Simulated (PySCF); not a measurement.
Runs of PySCF 2.14.0 on FSiH3. The cell holds a molecule in a box, 5 atoms: a = 12.000 Å, b = 12.000 Å, c = 12.000 Å, α = 90.00°, β = 90.00°, γ = 90.00°. 

```tsv
task	level	frozen core bands	conv_tol	exxdiv	three-body dispersion term	grid for exchange and correlation	gap on the mesh (eV)
MP2 correlation energy	HF	6	1e-08 Ha	ewald	-	-	17.04
atomic charges	r2SCANh+D4	-	1e-07 Ha	ewald	yes	Becke, atom-centred	(a)
atomic charges	MN15-L	-	1e-07 Ha	-	-	Becke, atom-centred	8.57
atomic charges	BLYP+D3(BJ)	-	1e-07 Ha	-	no	Becke, atom-centred	7.57
atomic charges	B3PW91+D3	-	1e-07 Ha	ewald	no	Becke, atom-centred	(b)
excitation energies (Tamm-Dancoff)	PBE0	6	1e-08 Ha	ewald	-	Becke, atom-centred	9.99
CCSD(T) correlation energy	HF	6	1e-08 Ha	ewald	-	-	17.04
```

Alike in all rows: potentials or basis cc-pvdz (all-electron); no spin polarisation; cell as given; k mesh 1 × 1 × 1; smearing fixed.

Question: Estimate the missing entries.

Answer: (a) 9.28; (b) 9.63.

Caveats: this is a molecule in a periodic box at the Γ point, so its band gap is the HOMO-LUMO gap; the basis of atomic orbitals isn't converged, which shifts pressures, moduli and gaps; the basis is small and the box finite, so much correlation energy is missing and levels can be off by tenths of an eV (some runs); the iterative solver can pass over a root and still report convergence (some runs).

Runs at the PBE level aren't shown here.

Cost: 7 timed runs behind this (inputs of 5 atoms) took 5.7 to 22 s of wall time each (median 11 s), on 2 threads of Arm Neoverse V2. The hosts were shared with other jobs, which can slow a run.
